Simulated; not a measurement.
# What DFT gives for NaZnGe

```yaml
crystal:
  lattice:
    - [-2.19253, 3.58878, 3.73405]
    - [4.38507, 0.00000, 0.00000]
    - [2.19253, 3.58878, -3.73405]
  atoms:
    - { symbol: Na, position: [0.59130, 0.59130, 0.40870] }
    - { symbol: Na, position: [0.22010, 0.72010, 0.77990] }
    - { symbol: Ge, position: [0.64643, 0.32323, 0.99997] }
    - { symbol: Ge, position: [0.00003, 0.32323, 0.35357] }
    - { symbol: Zn, position: [0.20280, 0.00000, 0.20280] }
    - { symbol: Zn, position: [0.79720, 0.00000, 0.79720] }
```

Single point with r2SCAN, no spin polarisation. Cutoff 500 eV, PAW datasets, 8×8×8 Γ-centred k mesh, fermi-dirac filling (width 0.1 eV).

(1) Which atom feels the largest force, and which way?

(2) Which element gives electrons and which takes them?

(3) What do density and ELF say about some of the short contacts?

(4) Metal or insulator?

Origin: a known structure type with other elements, at an estimated volume, so it need not be a known compound.

Results:

(1) The largest is on Ge4 (and as large on other atoms): 0.48 eV/Å, components (0.00, 0.47, 0.11). It makes 167° with the line to a nearest neighbour, Ge3 at 2.54 Å, pointing away from it.

(2) Bader charges in e: Na +0.82, Zn -0.10, Ge -0.72. In the mean Na gives up most and Ge takes most.

(3) Ge–Ge at 2.54 Å: least valence density 0.41 e/Å³ and ELF 0.67 there. Ge–Zn at 2.56 Å: least valence density 0.35 e/Å³ and ELF 0.52 there. Zn–Zn at 2.91 Å: least valence density 0.14 e/Å³ and ELF 0.25 there. Both are smooth PAW fields, read partly inside the augmentation spheres.

(4) It is a metal, with about 1.9 states/eV a cell as the mean within 0.25 eV of the Fermi level.

The run behind this (6 atoms in its input) took 3.8 min of wall time on one thread (processor not recorded). The program was a development build.
